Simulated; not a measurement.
Level of theory: DFT PBE, scalar-relativistic, plane waves, PAW. Settings: cutoff 420 eV, Γ-centred meshes spaced at most about 0.3 Å⁻¹, and about 0.25 Å⁻¹ or finer for metals (2π included), Gaussian smearing. No spin polarisation in the final relaxations.

Each of these unrelaxed guesses is relaxed in cell and atoms within its symmetry. A guess keeps its type if space group and coordination stay and the shape of the cell changes little (axis ratios within about 15 %, angles within 6°); the volume may change.

1. Li2H7

Space group C2/m (No. 12). a = 4.094 Å, b = 7.196 Å, c = 5.505 Å, α = 90.00°, β = 106.09°, γ = 90.00°
| atom | site | symmetry | x | y | z |
| --- | --- | --- | --- | --- | --- |
| Li | 4i | m | 0.8934 | 0.0000 | 0.2283 |
| H | 4f | -1 | 0.2500 | 0.2500 | 0.5000 |
| H | 8j | 1 | 0.8717 | 0.3353 | 0.1551 |
| H | 2d | 2/m | 0.5000 | 0.0000 | 0.5000 |

2. Sn3Pb2S5

Space group Cm (No. 8). a = 7.298 Å, b = 4.211 Å, c = 17.365 Å, α = 90.00°, β = 98.03°, γ = 90.00°
| atom | site | symmetry | x | y | z |
| --- | --- | --- | --- | --- | --- |
| Sn | 2a | m | 0.4728 | 0.5000 | 0.9961 |
| Sn | 2a | m | 0.0728 | 0.5000 | 0.7961 |
| Sn | 2a | m | 0.2728 | 0.5000 | 0.3961 |
| Pb | 2a | m | 0.1728 | 0.0000 | 0.5961 |
| Pb | 2a | m | 0.3728 | 0.0000 | 0.1961 |
| S | 2a | m | 0.2650 | 0.0000 | 0.8950 |
| S | 2a | m | 0.3650 | 0.5000 | 0.6950 |
| S | 2a | m | 0.4650 | 0.0000 | 0.4950 |
| S | 2a | m | 0.0650 | 0.0000 | 0.2950 |
| S | 2a | m | 0.1650 | 0.5000 | 0.0950 |

3. Rb4SbP3

Space group I4/mmm (No. 139). a = 7.165 Å, b = 7.165 Å, c = 14.331 Å, α = 90.00°, β = 90.00°, γ = 90.00°
| atom | site | symmetry | x | y | z |
| --- | --- | --- | --- | --- | --- |
| Rb | 4c | mmm. | 0.0000 | 0.5000 | 0.0000 |
| Rb | 4e | 4mm | 0.5000 | 0.5000 | 0.2500 |
| Sb | 2a | 4/mmm | 0.0000 | 0.0000 | 0.0000 |
| P | 4d | -4m2 | 0.5000 | 0.0000 | 0.2500 |
| P | 2b | 4/mmm | 0.5000 | 0.5000 | 0.0000 |

Problem. Which guesses survive the relaxation?

Solution. Guesses 2 and 3 keep their type.

```json
{"guess": "1", "kept": "no", "start group": "C2/m", "end group": "C2/m", "V start (Å³/atom)": "8.7", "V end": "7.1", "b/a and c/a, end over start": "0.62, 0.89", "nearest neighbours start": "H 8/11, Li 14", "nearest neighbours end": "H 1/4, Li 4"}
{"guess": "2", "kept": "yes", "start group": "Cm", "end group": "Cm", "V start (Å³/atom)": "26.4", "V end": "26.1", "b/a and c/a, end over start": "0.99, 0.99", "nearest neighbours start": "Pb 6, S 6, Sn 6", "nearest neighbours end": "Pb 6, S 6, Sn 6"}
{"guess": "3", "kept": "yes", "start group": "I4/mmm", "end group": "I4/mmm", "V start (Å³/atom)": "46.0", "V end": "44.4", "b/a and c/a, end over start": "1.00, 1.00", "nearest neighbours start": "P 6, Rb 6, Sb 6", "nearest neighbours end": "P 6, Rb 6, Sb 6"}
```

Neighbours count within 15 % of an atom's shortest distance; end groups are read at 0.02 Å (0.05 Å in metals).

Spin–orbit coupling, which can matter for Pb and Sb, is left out. A magnetic state wasn't ruled out in cells without spin, among them Li2H7 C2/m, Rb4SbP3 I4/mmm. Cells relaxed within their symmetry can be saddle points.

In counts of neighbours, a slash parts the counts of unlike sites.

Run times: 3 of the runs behind this (PBE cell relaxation; inputs of 8 to 10 atoms) took 16 s to 14 min of wall time each, on 1 to 4 threads of Intel Xeon 6975P-C (Granite Rapids) or Intel Xeon at 2.5 GHz (Skylake/Cascade Lake). Launch command of the longest: `dft run input.yaml --threads 1 --pin off --max-ram 2560MiB --backend cpu --events-out ev --progress --plain --runs-dir out`. The hosts were shared, so the times are rough. The program was a development build.
